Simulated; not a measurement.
# YSi2Ru2: a short molecular-dynamics run

What does YSi2Ru2 do over 30 steps of 1.5 fs at constant energy, with velocities drawn for 2000 K? The cell is a distorted structure of 5 atoms, taken as it stands, without a relaxation.

Program: an electronic-structure code. Level of theory: DFT PBE, plane waves, PAW, scalar-relativistic, no spin polarisation. These are calculated values, not measurements.

**1. The structure to begin with**

The cell holds 5 atoms (Ru2Si2Y): a = 3.896 Å, b = 4.170 Å, c = 5.612 Å, α = 67.23°, β = 70.14°, γ = 91.55°.

Structure file:

```
Y Ru Si
1.0
    -0.05468    3.89551   -0.00680
     4.16936   -0.05468   -0.06086
     2.12717    1.92823   -4.82203
Y Ru Si
1 2 2
Direct
  0.07522 0.09787 0.99665
  0.70382 0.32019 0.52373
  0.32151 0.81024 0.47744
  0.38582 0.40716 0.25688
  0.60246 0.60898 0.73381
```

**2. Molecular dynamics**

The input, input.yaml:

```yaml
crystal:
  lattice:
    - [-0.054679, 3.895514, -0.006804]
    - [4.16936, -0.054679, -0.060858]
    - [2.127174, 1.928225, -4.82203]
  atoms:
    - { symbol: "Y", position: [0.075223, 0.097868, 0.996652] }
    - { symbol: Ru, position: [0.703817, 0.320192, 0.523731] }
    - { symbol: Ru, position: [0.321506, 0.810236, 0.47744] }
    - { symbol: Si, position: [0.385817, 0.407162, 0.256877] }
    - { symbol: Si, position: [0.602464, 0.608976, 0.733815] }
kpoints:
  mp_grid: { grid: [4, 4, 3] }
magnetization:
  spin_polarized: false
scf:
  occupations: { method: gaussian, width: 0.1 }
hamiltonian:
  pseudopotentials: { kind: paw }
  xc: pbe
basis:
  ecutwfc: 420
md:
  timestep: 1.5
  n_steps: 30
  ensemble: nve
  temperature: 2000.0
  initial_velocities: maxwell_boltzmann
  seed: 649422
```

Started as:

```console
$ dft run input.yaml --threads 2 --pin off --max-ram 2560MiB --backend cpu --events-out ev --progress --plain --runs-dir out
```

Log:

```text
Warning: md: disabling space-group detection — thermal motion breaks the input geometry's symmetry, so no spatial operation reduces the k-mesh or symmetrises the density; time reversal is kept, so that k and −k are solved as one point where they differ and the mesh holds both, and exact exchange and, on two spinor components, a DFT+U term hold to it where the run has them: on two components no moment then forms, and a state that bears one, which a typed moment (crystal.atoms[].spin; refused beside efield: under a hybrid functional) reaches, can lie lower, under hf by electronvolts; crystal.symmetry.detect: false (a key that needs symmetry detection or time reversal refuses this as the deck is read) with time_reversal: false beside it drops time reversal too
Warning: RAYON_NUM_THREADS=2 ignored (pool sized by the plan → 2); use --threads N
Engine: dft, aarch64-unknown-linux-gnu
Pseudopotentials: kind: paw
Pseudopotential: Y, paw, valence charge 11, recommended cutoff 420 eV (normal), Y.paw
Pseudopotential: Ru, paw, valence charge 16, recommended cutoff 420 eV (normal), Ru.paw
Pseudopotential: Si, paw, valence charge 4, recommended cutoff 420 eV (normal), Si.paw
Functional definition: PBE
  parameter kappa = 0.804
  parameter beta = 0.06672455060314922
  exchange = pbe_x(kappa = kappa, mu = beta*pi^2/3)
  correlation = pbe_c(beta = beta)
Crystal: 5 atoms, lattice volume = 77.738 Å³
Basis set: ecut = 420 eV, 1529 PW (Γ), exchange–correlation on 54×60×80 points (8 copies of the dense FFT grid, shifted against one another)
Bands: 31, of which v1, the nominal top of the filled ones, is band 26 counted from 1 (25 counted from 0)
Symmetry: 1 space group operations
k-points: 26 of 48 (time reversal used)
Non-local potential: Y, projectors of the file, l = 0: 3, l = 1: 2, l = 2: 2, l = 3: 1
Non-local potential: Ru, projectors of the file, l = 0: 3, l = 1: 2, l = 2: 2, l = 3: 1
Non-local potential: Si, projectors of the file, l = 0: 2, l = 1: 2, l = 2: 2
PAW form: soft (Blöchl's): semilocal exchange-correlation on the pseudo side does not see the compensation charge
PAW one-centre angular grid: Y, 590 points (default); XC on 64 Gauss nodes
PAW one-centre angular grid: Ru, 590 points (default); XC on 64 Gauss nodes
PAW one-centre angular grid: Si, 110 points (default); XC on 64 Gauss nodes
Initial density: superposition of atomic densities (neutral atoms: chi_scale 0, normalization atom), corrected by the library's trained network
Initial wavefunctions: pseudopotential atomic-orbital guess
Functional: x = pbe(κ = 0.804, μ = 0.2195149727645171), c = pbe(β = 0.06672455060314922)
SCF iter   1: F=—  HF=-16877.789268 eV  |F-HF|=—  |Δ(HF+E_count)|=         —  Δρ=4.81e-3  dr2=1.34e-2  ethr=1.77e-3  ⟨swp⟩=5.3  Hψ=3254  notcnv=0
preconditioner: auto → Kerker (q_TF=auto, 2.543 Å⁻¹)  [metal: Δε(μ)=0.024 eV  Ē_g=9.449 eV  σ=0.100 eV  W_gap=0.13  n_scr=22 (ndim 8)  ℏωp=24.2 eV  f_vac=0.000  D(μ)=2.40/eV (n_scr^D=14)]
SCF iter   2: F=—  HF=-16877.785669 eV  |F-HF|=—  |Δ(HF+E_count)|=   3.60e-3  Δρ=2.69e-3  dr2=5.02e-3  ethr=2.62e-5  ⟨swp⟩=2.3  Hψ=1300  notcnv=0
SCF iter   3: F=—  HF=-16877.784481 eV  |F-HF|=—  |Δ(HF+E_count)|=   1.19e-3  Δρ=4.56e-4  dr2=1.68e-4  ethr=9.83e-6  ⟨swp⟩=2.1  Hψ=1433  notcnv=0
SCF iter   4: F=—  HF=-16877.784446 eV  |F-HF|=—  |Δ(HF+E_count)|=   3.57e-5  Δρ=1.39e-4  dr2=3.04e-5  ethr=3.30e-7  ⟨swp⟩=2.6  Hψ=1406  notcnv=0
SCF iter   5: F=—  HF=-16877.784427 eV  |F-HF|=—  |Δ(HF+E_count)|=   1.88e-5  Δρ=4.17e-5  dr2=1.88e-6  ethr=5.95e-8  ⟨swp⟩=2.5  Hψ=1112  notcnv=0
SCF iter   6: F=—  HF=-16877.784425 eV  |F-HF|=—  |Δ(HF+E_count)|=   1.25e-6  Δρ=1.10e-5  dr2=1.31e-7  ethr=3.68e-9  ⟨swp⟩=2.2  Hψ=1136  notcnv=0
SCF iter   7: F=—  HF=-16877.784425 eV  |F-HF|=—  |Δ(HF+E_count)|=   6.18e-9  Δρ=3.25e-6  dr2=8.91e-9  ethr=2.57e-10  ⟨swp⟩=2.3  Hψ=1397  notcnv=0
SCF iter   8: F=-16877.784425 eV  HF=-16877.784425 eV  |F-HF|=3.35e-10  |Δ(HF+E_count)|=  3.09e-10  Δρ=1.03e-6  dr2=7.83e-10  ethr=9.80e-12  ⟨swp⟩=4.0  Hψ=2911  notcnv=0
SCF 1 converged in 8 iterations: F = -16877.784425 eV  dr2 = 7.83e-10
md step     0: t =     0.00 fs  T =  2000.0 K  F+E_penalty+E_count = -16877.78442547 eV  E_kin = 1.034080 eV  conserved = -16876.75034548 eV  (8 SCF iters)
[... 12 lines left out ...]
md step     1: t =     1.50 fs  T =  1870.3 K  F+E_penalty+E_count = -16877.71740616 eV  E_kin = 0.967026 eV  conserved = -16876.75038066 eV  (7 SCF iters)
[... 10 lines left out ...]
md step     2: t =     3.00 fs  T =  2048.0 K  F+E_penalty+E_count = -16877.81071967 eV  E_kin = 1.058913 eV  conserved = -16876.75180705 eV  (7 SCF iters)
[... 1 line left out ...]
md step     3: t =     4.50 fs  T =  2490.6 K  F+E_penalty+E_count = -16878.04192542 eV  E_kin = 1.287718 eV  conserved = -16876.75420701 eV  (7 SCF iters)
md step     4: t =     6.00 fs  T =  3125.3 K  F+E_penalty+E_count = -16878.37287599 eV  E_kin = 1.615901 eV  conserved = -16876.75697505 eV  (7 SCF iters)
md step     5: t =     7.50 fs  T =  3866.6 K  F+E_penalty+E_count = -16878.75875398 eV  E_kin = 1.999206 eV  conserved = -16876.75954749 eV  (5 SCF iters)
md step     6: t =     9.00 fs  T =  4632.3 K  F+E_penalty+E_count = -16879.15663779 eV  E_kin = 2.395075 eV  conserved = -16876.76156242 eV  (4 SCF iters)
md step     7: t =    10.50 fs  T =  5354.1 K  F+E_penalty+E_count = -16879.53122481 eV  E_kin = 2.768305 eV  conserved = -16876.76291971 eV  (4 SCF iters)
md step     8: t =    12.00 fs  T =  5982.7 K  F+E_penalty+E_count = -16879.85694220 eV  E_kin = 3.093273 eV  conserved = -16876.76366926 eV  (4 SCF iters)
md step     9: t =    13.50 fs  T =  6486.7 K  F+E_penalty+E_count = -16880.11773907 eV  E_kin = 3.353869 eV  conserved = -16876.76387015 eV  (5 SCF iters)
md step    10: t =    15.00 fs  T =  6851.5 K  F+E_penalty+E_count = -16880.30613996 eV  E_kin = 3.542485 eV  conserved = -16876.76365543 eV  (7 SCF iters)
md step    11: t =    16.50 fs  T =  7075.5 K  F+E_penalty+E_count = -16880.42146239 eV  E_kin = 3.658295 eV  conserved = -16876.76316731 eV  (5 SCF iters)
md step    12: t =    18.00 fs  T =  7166.4 K  F+E_penalty+E_count = -16880.46781410 eV  E_kin = 3.705313 eV  conserved = -16876.76250104 eV  (5 SCF iters)
md step    13: t =    19.50 fs  T =  7138.5 K  F+E_penalty+E_count = -16880.45258395 eV  E_kin = 3.690871 eV  conserved = -16876.76171325 eV  (4 SCF iters)
md step    14: t =    21.00 fs  T =  7009.8 K  F+E_penalty+E_count = -16880.38525424 eV  E_kin = 3.624337 eV  conserved = -16876.76091739 eV  (4 SCF iters)
md step    15: t =    22.50 fs  T =  6799.4 K  F+E_penalty+E_count = -16880.27578205 eV  E_kin = 3.515558 eV  conserved = -16876.76022455 eV  (4 SCF iters)
md step    16: t =    24.00 fs  T =  6524.7 K  F+E_penalty+E_count = -16880.13314765 eV  E_kin = 3.373514 eV  conserved = -16876.75963411 eV  (4 SCF iters)
md step    17: t =    25.50 fs  T =  6200.6 K  F+E_penalty+E_count = -16879.96509487 eV  E_kin = 3.205976 eV  conserved = -16876.75911935 eV  (5 SCF iters)
md step    18: t =    27.00 fs  T =  5839.9 K  F+E_penalty+E_count = -16879.77820695 eV  E_kin = 3.019465 eV  conserved = -16876.75874174 eV  (4 SCF iters)
md step    19: t =    28.50 fs  T =  5452.1 K  F+E_penalty+E_count = -16879.57745086 eV  E_kin = 2.818961 eV  conserved = -16876.75849036 eV  (5 SCF iters)
md step    20: t =    30.00 fs  T =  5044.3 K  F+E_penalty+E_count = -16879.36638957 eV  E_kin = 2.608088 eV  conserved = -16876.75830187 eV  (7 SCF iters)
md step    21: t =    31.50 fs  T =  4622.2 K  F+E_penalty+E_count = -16879.14797881 eV  E_kin = 2.389854 eV  conserved = -16876.75812466 eV  (5 SCF iters)
md step    22: t =    33.00 fs  T =  4192.2 K  F+E_penalty+E_count = -16878.92539792 eV  E_kin = 2.167543 eV  conserved = -16876.75785448 eV  (4 SCF iters)
md step    23: t =    34.50 fs  T =  3763.1 K  F+E_penalty+E_count = -16878.70314503 eV  E_kin = 1.945667 eV  conserved = -16876.75747791 eV  (5 SCF iters)
md step    24: t =    36.00 fs  T =  3346.1 K  F+E_penalty+E_count = -16878.48713853 eV  E_kin = 1.730057 eV  conserved = -16876.75708156 eV  (4 SCF iters)
md step    25: t =    37.50 fs  T =  2953.4 K  F+E_penalty+E_count = -16878.28374523 eV  E_kin = 1.527029 eV  conserved = -16876.75671612 eV  (4 SCF iters)
md step    26: t =    39.00 fs  T =  2596.8 K  F+E_penalty+E_count = -16878.09903284 eV  E_kin = 1.342638 eV  conserved = -16876.75639443 eV  (4 SCF iters)
md step    27: t =    40.50 fs  T =  2286.6 K  F+E_penalty+E_count = -16877.93840513 eV  E_kin = 1.182273 eV  conserved = -16876.75613234 eV  (4 SCF iters)
md step    28: t =    42.00 fs  T =  2031.2 K  F+E_penalty+E_count = -16877.80619724 eV  E_kin = 1.050224 eV  conserved = -16876.75597370 eV  (4 SCF iters)
md step    29: t =    43.50 fs  T =  1835.6 K  F+E_penalty+E_count = -16877.70505225 eV  E_kin = 0.949103 eV  conserved = -16876.75594962 eV  (3 SCF iters)
[... 10 lines left out ...]
md step    30: t =    45.00 fs  T =  1700.9 K  F+E_penalty+E_count = -16877.63548628 eV  E_kin = 0.879426 eV  conserved = -16876.75605990 eV  (7 SCF iters)
SCF converged after 7 iterations
Free energy (F): -16877.635486 eV
Harris-Foulkes:  -16877.635486 eV  (|F-HF|=1.46e-10)
Internal energy: -16877.618475 eV  (E = F + TS)
E sigma→0 (E₀):  -16877.626981 eV
Entropy (-TS):   -0.017011 eV (-3.402 meV/atom)
Fermi energy:    15.956893 eV
--- Per-component energies (eV) ---
  E_band       = -302.404514
  E_kinetic    = 1445.093564
  E_local      = -4585.021565  (includes V_loc(G=0)·N_el)
  E_nonlocal   = 795.818048
  E_hartree    = 1666.669531
  E_xc         = -675.514863
  E_vxc        = -785.148895  (∫ρ·V_xc dr)
  E_paw        = -10775.951582  (= ΣΔE_a)
  E_vpaw       = -506.484794  (= ΣTr[D̂ρ^β])
  E_aug_tail   = -0.000347  (compensation charges beyond the density's cutoff)
  E_ewald      = -4748.711262
  E_smearing   = -0.017011  (= −TS)
  E_closure    = -0.000000  (closes the sum)
  Σ components = -16877.635486   (vs F -16877.635486, Δ=0.00e0)
--- Forces (eV/Å), atoms counted from 1 ---
  atom   1  Y      1.57455325     0.18886955     1.26193365
  atom   2  Ru     4.74029725    -1.69557521     0.73680926
  atom   3  Ru    -0.61108577     3.31417208     0.55623249
  atom   4  Si    -2.41133826     2.09582493    -0.06645157
  atom   5  Si    -3.29244002    -3.90329625    -2.48852982
  max |Σ_I F_I| component: 1.36e-5 eV/Å
--- MD trajectory: 30 steps, t = 0.0 → 45.0 fs ---
  final state: T = 1700.9 K   F+E_penalty+E_count = -16877.63548628 eV   E_kin = 0.879426 eV
  conserved energy: peak-to-peak 1.352e-2 eV (2.705e-3 eV/atom) over 45.0 fs
```

It took 66 s on 2 threads of Arm Neoverse V1, shared host; peak memory 0.39 GiB.

**3. The trajectory**

One step in 2; energies are changes from step 0; msd is the mean square displacement from the start, the centre of mass held:

```tsv
time (fs)	T (K)	potential energy change (meV/atom)	total energy change (meV/atom)	msd Si (Å²)	msd Ru (Å²)	msd Y (Å²)
0.0	2000	0.0	0.00	0.000	0.000	0.000
3.0	2048	-5.3	-0.29	0.000	0.001	0.000
6.0	3125	-117.7	-1.33	0.002	0.003	0.001
9.0	4632	-274.4	-2.24	0.009	0.006	0.001
12.0	5983	-414.5	-2.66	0.027	0.012	0.002
15.0	6851	-504.3	-2.66	0.058	0.020	0.003
18.0	7166	-536.7	-2.43	0.105	0.029	0.004
21.0	7010	-520.2	-2.11	0.166	0.041	0.005
24.0	6525	-469.7	-1.86	0.238	0.053	0.007
27.0	5840	-398.8	-1.68	0.318	0.066	0.009
30.0	5044	-316.4	-1.59	0.401	0.080	0.012
33.0	4192	-228.2	-1.50	0.483	0.094	0.015
36.0	3346	-140.5	-1.35	0.560	0.107	0.018
39.0	2597	-62.9	-1.21	0.628	0.120	0.021
42.0	2031	-4.4	-1.13	0.682	0.132	0.025
45.0	1701	29.8	-1.14	0.721	0.142	0.028
```

time (fs), T (K) and a bar:
```
      0.0       2000 ##
      1.5       1870 #
      4.5       2491 ####
      6.0       3125 ########
      7.5       3867 ############
     10.5       5354 ####################
     12.0       5983 ########################
     13.5       6487 ##########################
     15.0       6851 ############################
     18.0       7166 ##############################
     19.5       7138 ##############################
     21.0       7010 #############################
     24.0       6525 ##########################
     25.5       6201 #########################
     27.0       5840 #######################
     30.0       5044 ##################
     31.5       4622 ################
     33.0       4192 ##############
     34.5       3763 ###########
     37.5       2953 #######
     39.0       2597 #####
     40.5       2287 ###
     43.5       1836 #
     45.0       1701
```

**4. Snapshots as a file**

Positions (Å) and forces (eV/Å):

```xyz
5
Lattice="-0.055 3.896 -0.007 4.169 -0.055 -0.061 2.127 1.928 -4.822" Properties=species:S:1:pos:R:3:forces:R:3 pbc="T T T" time_fs=6.0 T=3125 dE=-0.5885
Y     2.540    2.222   -4.828   -2.839   -3.132   -1.383
Ru    2.353    3.706   -2.549   -5.890    5.755    2.940
Ru    4.407    2.140   -2.339   -0.244   -6.485    0.534
Si    2.270    1.966   -1.245    1.488   -1.697    1.522
Si    4.067    3.762   -3.607    7.485    5.559   -3.613
5
Lattice="-0.055 3.896 -0.007 4.169 -0.055 -0.061 2.127 1.928 -4.822" Properties=species:S:1:pos:R:3:forces:R:3 pbc="T T T" time_fs=12.0 T=5983 dE=-2.0725
Y     2.544    2.222   -4.849   -2.299   -2.613   -0.623
Ru    2.276    3.698   -2.538   -1.311    5.034    1.020
Ru    4.437    2.128   -2.322   -1.072   -4.404   -0.760
Si    2.334    1.935   -1.205    1.008   -1.122    0.504
Si    4.157    3.863   -3.677    3.674    3.105   -0.141
5
Lattice="-0.055 3.896 -0.007 4.169 -0.055 -0.061 2.127 1.928 -4.822" Properties=species:S:1:pos:R:3:forces:R:3 pbc="T T T" time_fs=16.5 T=7075 dE=-2.6370
Y     2.542    2.215   -4.867   -1.662   -2.023    0.017
Ru    2.214    3.703   -2.527    1.257    4.217    0.440
Ru    4.457    2.110   -2.311   -1.371   -2.987   -1.442
Si    2.391    1.903   -1.171    0.472   -0.518   -0.660
Si    4.257    3.966   -3.734    1.304    1.311    1.644
5
Lattice="-0.055 3.896 -0.007 4.169 -0.055 -0.061 2.127 1.928 -4.822" Properties=species:S:1:pos:R:3:forces:R:3 pbc="T T T" time_fs=22.5 T=6799 dE=-2.4914
Y     2.533    2.199   -4.890   -0.797   -1.334    0.702
Ru    2.136    3.722   -2.512    3.484    3.107    0.542
Ru    4.480    2.076   -2.301   -1.317   -1.574   -1.680
Si    2.471    1.854   -1.134   -0.433    0.096   -2.012
Si    4.403    4.115   -3.792   -0.937   -0.296    2.448
5
Lattice="-0.055 3.896 -0.007 4.169 -0.055 -0.061 2.127 1.928 -4.822" Properties=species:S:1:pos:R:3:forces:R:3 pbc="T T T" time_fs=28.5 T=5452 dE=-1.7930
Y     2.521    2.179   -4.911    0.021   -0.953    1.177
Ru    2.070    3.752   -2.494    4.757    1.991    1.080
Ru    4.498    2.037   -2.296   -0.940   -0.243   -1.263
Si    2.546    1.807   -1.120   -1.416    0.530   -2.209
Si    4.538    4.262   -3.821   -2.422   -1.325    1.215
5
Lattice="-0.055 3.896 -0.007 4.169 -0.055 -0.061 2.127 1.928 -4.822" Properties=species:S:1:pos:R:3:forces:R:3 pbc="T T T" time_fs=33.0 T=4192 dE=-1.1410
Y     2.512    2.160   -4.923    0.598   -0.728    1.377
Ru    2.030    3.779   -2.478    5.298    1.006    1.510
Ru    4.510    2.007   -2.296   -0.712    0.901   -0.661
Si    2.592    1.775   -1.127   -2.028    0.925   -1.724
Si    4.621    4.362   -3.832   -3.156   -2.105   -0.502
5
Lattice="-0.055 3.896 -0.007 4.169 -0.055 -0.061 2.127 1.928 -4.822" Properties=species:S:1:pos:R:3:forces:R:3 pbc="T T T" time_fs=39.0 T=2597 dE=-0.3146
Y     2.503    2.134   -4.935    1.229   -0.311    1.435
Ru    1.994    3.818   -2.453    5.354   -0.458    1.544
Ru    4.523    1.970   -2.297   -0.571    2.443    0.241
Si    2.630    1.744   -1.155   -2.487    1.530   -0.819
Si    4.697    4.471   -3.855   -3.525   -3.204   -2.400
5
Lattice="-0.055 3.896 -0.007 4.169 -0.055 -0.061 2.127 1.928 -4.822" Properties=species:S:1:pos:R:3:forces:R:3 pbc="T T T" time_fs=45.0 T=1701 dE=0.1489
Y     2.498    2.106   -4.942    1.575    0.189    1.262
Ru    1.976    3.855   -2.422    4.740   -1.696    0.737
Ru    4.535    1.941   -2.297   -0.611    3.314    0.556
Si    2.638    1.731   -1.193   -2.411    2.096   -0.066
Si    4.730    4.541   -3.905   -3.292   -3.903   -2.489
```

**5. Summary of results**

| quantity | value |
| --- | --- |
| length | 30 steps of 1.5 fs |
| temperature, first and last step | 2000 and 1701 K |
| temperature, second half | mean 4074 K, from 1701 to 6799 K |
| potential energy, second half | -216 meV/atom from the start |
| largest change of the total energy | 2.70 meV/atom |
| mean square displacement, second half | Si 0.487, Ru 0.096, Y 0.016 Å² |

The temperature starts at 2000 K and averages 4074 K in the second half, where it still falls, from 6799 to 1701 K; the start was no minimum (force components up to 9.2 eV/Å), and the potential energy that it sheds (216 meV/atom) turns into motion. The total energy strays from its start by at most 2.70 meV/atom, 0.6 % of the mean kinetic energy, so a step of 1.5 fs is short enough over this time. The atom that moves most swings out by 1.10 Å (the median distance to the nearest neighbour, bonds to H left out, is 2.04 Å), and none ends a neighbour distance from its start. Averages from a run of 45 fs with 5 atoms are rough.
